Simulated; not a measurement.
# TaS3: the cost of one run

Computed with an electronic-structure code (reference: DFT r2SCAN, plane waves, PAW, scalar-relativistic, no spin polarisation, unless a step's input says otherwise).

**1. The starting structure**

Symmetry: P1, No. 1, triclinic system. The conventional cell has a = 3.292 Å, b = 3.351 Å, c = 17.250 Å, α = 88.48°, β = 86.76°, γ = 61.04°. Ta (site symmetry 1) has 6 S at 2.16 to 2.81 Å as nearest neighbours. Ta (site symmetry 1) has 6 S at 2.33 to 2.71 Å as nearest neighbours. Around S (site symmetry 1) lie 3 Ta at 2.16 to 2.64 Å. S (site symmetry 1) is surrounded by 3 Ta at 2.47 to 2.71 Å and 1 S at 2.61 Å. Around S (site symmetry 1) lie 3 Ta at 2.55 to 2.81 Å and 1 S at 2.59 Å. S (site symmetry 1) has 3 Ta at 2.33 to 2.41 Å as nearest neighbours. Around S (site symmetry 1) lie 2 S at 2.72 to 2.92 Å. S (site symmetry 1) is surrounded by 2 S at 2.59 to 2.61 Å.

Structure file:

```cif
data_structure
_symmetry_space_group_name_H-M 'P 1'
_symmetry_Int_Tables_number 1
_cell_length_a 3.2924
_cell_length_b 3.3511
_cell_length_c 17.2501
_cell_angle_alpha 88.484
_cell_angle_beta 86.763
_cell_angle_gamma 61.040
_cell_volume 166.26
loop_
_atom_site_label
_atom_site_type_symbol
_atom_site_fract_x
_atom_site_fract_y
_atom_site_fract_z
_atom_site_occupancy
Ta1 Ta 0.38107 0.31469 0.24819 1
Ta2 Ta 0.66749 0.64453 0.75707 1
S1 S 0.94597 0.01932 0.16100 1
S2 S 0.97274 0.98352 0.65666 1
S3 S 0.08560 0.96861 0.35533 1
S4 S 0.99026 0.96887 0.83634 1
S5 S 0.99062 0.07386 0.00358 1
S6 S 0.00369 0.00856 0.50538 1
```

**2. Baseline**

input.yaml reads:

```yaml
crystal:
  lattice:
    - [1.65711368, 2.84341946, 0.09268666]
    - [-1.7165664, 2.87774492, 0.04438672]
    - [0.25473702, 0.41738849, 17.24316483]
  atoms:
    - { symbol: Ta, position: [0.381071, 0.314688, 0.248187] }
    - { symbol: Ta, position: [0.667494, 0.644527, 0.757068] }
    - { symbol: S, position: [0.945969, 0.019317, 0.161004] }
    - { symbol: S, position: [0.972739, 0.983525, 0.656658] }
    - { symbol: S, position: [0.085601, 0.968609, 0.355326] }
    - { symbol: S, position: [0.990265, 0.968867, 0.836343] }
    - { symbol: S, position: [0.99062, 0.073862, 0.003577] }
    - { symbol: S, position: [0.003686, 0.008562, 0.505378] }
kpoints:
  mp_grid: { grid: [6, 6, 1], shift: [0.0, 0.5, 0.5] }
magnetization:
  spin_polarized: false
scf:
  occupations: { method: fermi_dirac }
hamiltonian:
  pseudopotentials: { kind: paw }
  xc: r2scan
basis:
  ecutwfc: 500
output:
  forces: true
  stress: true
  eigenvalues: true
```

Started as:

```bash
> dft run input.yaml --threads 1 --pin off --max-ram 2560MiB --backend cpu --events-out ev --progress --plain --runs-dir out
```

Q: Estimate wall time and peak memory on 1 thread of Arm Neoverse V1, shared host.

About 40 s, with a peak of 0.68 GiB.
